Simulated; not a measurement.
## Zone-centre phonons of AlGaAsN: input and output

Computed with DFT PBE, scalar-relativistic, plane waves, PAW.

Launched with:
```bash
dft run input.yaml --threads 2 --pin off --max-ram 7168MiB --backend cpu --events-out ev --progress --plain --runs-dir out
```

Input (bare energies are in eV):
```yaml
crystal:
  lattice:
    - [1.810126592, 1.0450770752, 6.0262992077]
    - [-1.810126592, 1.0450770752, 6.0262992077]
    - [0.0, -2.0901541503, 6.0262992077]
  atoms:
    - { symbol: Al, position: [-0.0181166431, -0.0181166431, -0.0181166431] }
    - { symbol: Ga, position: [0.5133659622, 0.5133659622, 0.5133659622] }
    - { symbol: As, position: [0.3771498834, 0.3771498834, 0.3771498834] }
    - { symbol: "N", position: [0.8775997974, 0.8775997974, 0.8775997974] }
basis:
  ecutwfc: 420
kpoints:
  mp_grid: { grid: [12, 12, 12] }
hamiltonian:
  xc: pbe
scf:
  occupations: { method: fermi_dirac, width: 0.15 }
output:
  eigenvalues: true
phonons:
  method: dfpt
  eigenvectors: true
```

The end of the output:
```
--- Phonons (Γ-DFPT): 8 representative perturbations + reference, on 476 of 1728 k-points (Σ response iterations 29) ---
  k mesh reduced under 2 symmetry operations, with k and −k counted as one. Each operation leaves every solved perturbation unchanged. A smaller set is not used because it would not reduce the number of displacements ...
  ASR residual: 3.513e-4 → 0.000e0 eV/Å²; symmetrization residual: 2.033e-4 eV/Å²
  ASR residual per site (eV/Å²): 3.51e-4 6.56e-5 6.72e-5 1.91e-4
  Γ frequencies (cm⁻¹): 0.00 0.00 0.00 92.10 92.10 246.94 302.96 302.96 337.56 366.38 366.38 650.98
  non-analytic LO–TO correction: not included (Born effective charges unavailable; polar crystals: no LO–TO splitting at Γ)
```

The run took 9.4 min on 2 threads of Intel(R) Xeon(R) Platinum 8375C CPU @ 2.90GHz (Ice Lake), with other jobs on the host, peak memory 2.6 GiB.

The cell was built by swapping an element in a database structure (itself possibly hypothetical) and relaxing; it need not be the stable form of this composition. In a metal, frequencies and elastic constants depend on the k mesh and the smearing, soft modes and shear constants most.